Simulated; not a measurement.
The calculation used DFT PBE, scalar-relativistic, plane waves, PAW. Settings: cutoff 420 eV, Γ-centred meshes spaced at most about 0.3 Å⁻¹, and about 0.25 Å⁻¹ or finer for metals (2π included), Gaussian smearing. No spin polarisation.

These are static total energies at zero pressure.

Compare these two cells of InSb3, each relaxed at this level.

A.

```cif
data_structure
_symmetry_space_group_name_H-M 'P6_3/mmc'
_symmetry_Int_Tables_number 194
_cell_length_a 6.8281
_cell_length_b 6.8281
_cell_length_c 5.6797
_cell_angle_alpha 90.000
_cell_angle_beta 90.000
_cell_angle_gamma 120.000
_cell_volume 229.33
loop_
_atom_site_label
_atom_site_type_symbol
_atom_site_symmetry_multiplicity
_atom_site_Wyckoff_symbol
_atom_site_fract_x
_atom_site_fract_y
_atom_site_fract_z
_atom_site_occupancy
In1 In 2 c 0.33333 0.66667 0.25000 1
Sb1 Sb 6 h 0.84687 0.69373 0.25000 1
```

B.

```cif
data_structure
_symmetry_space_group_name_H-M 'I4/mmm'
_symmetry_Int_Tables_number 139
_cell_length_a 4.5068
_cell_length_b 4.5068
_cell_length_c 11.0368
_cell_angle_alpha 90.000
_cell_angle_beta 90.000
_cell_angle_gamma 90.000
_cell_volume 224.17
loop_
_atom_site_label
_atom_site_type_symbol
_atom_site_symmetry_multiplicity
_atom_site_Wyckoff_symbol
_atom_site_fract_x
_atom_site_fract_y
_atom_site_fract_z
_atom_site_occupancy
In1 In 2 a 0.00000 0.00000 0.00000 1
Sb1 Sb 2 b 0.50000 0.50000 0.00000 1
Sb2 Sb 4 d 0.50000 0.00000 0.25000 1
```

Question: Which form is favoured at zero pressure, and by what margin per atom?

Answer: A is lower, by 27 meV/atom. A has the Ni3Sn (D0_19) type, space group P6_3/mmc (No. 194), 28.7 Å³/atom and no gap on its mesh; B has the TiAl3 (D0_22) type, space group I4/mmm (No. 139), 28.0 Å³/atom and no gap. Counting Sb atoms around In (those within 1.25 times the shortest such distance or 1.15 times the sum of covalent radii, 1.27 where that leaves under three; a plus sign parts nearer from farther groups; the shortest distance is added where it exceeds 1.18 times the sum of covalent radii), A has In 12 from 3.4 Å and B has In 4+8. Even the lower one lies +0.17 eV/atom against the reference forms of the elements (uncorrected), so neither is stable at this level. In A, In has 12 Sb at 3.42–3.55 Å; Sb has 2 Sb at 3.14 Å, 4 Sb at 3.37 Å, 4 In at 3.42–3.55 Å and 2 Sb at 3.69 Å. In B, In is surrounded by 4 Sb at 3.19 Å and 8 Sb at 3.56 Å; Sb on a site of symmetry 4/mmm has 4 In at 3.19 Å and 8 Sb at 3.56 Å; Sb on a site of symmetry -4m2 is surrounded by 4 Sb at 3.19 Å, 4 In at 3.56 Å and 4 Sb at 3.56 Å. Both come from invented guesses.

For metals, differences of a few meV/atom aren't resolved. Spin–orbit coupling, which can matter for Sb, is left out. Cells relaxed within their symmetry can be saddle points.
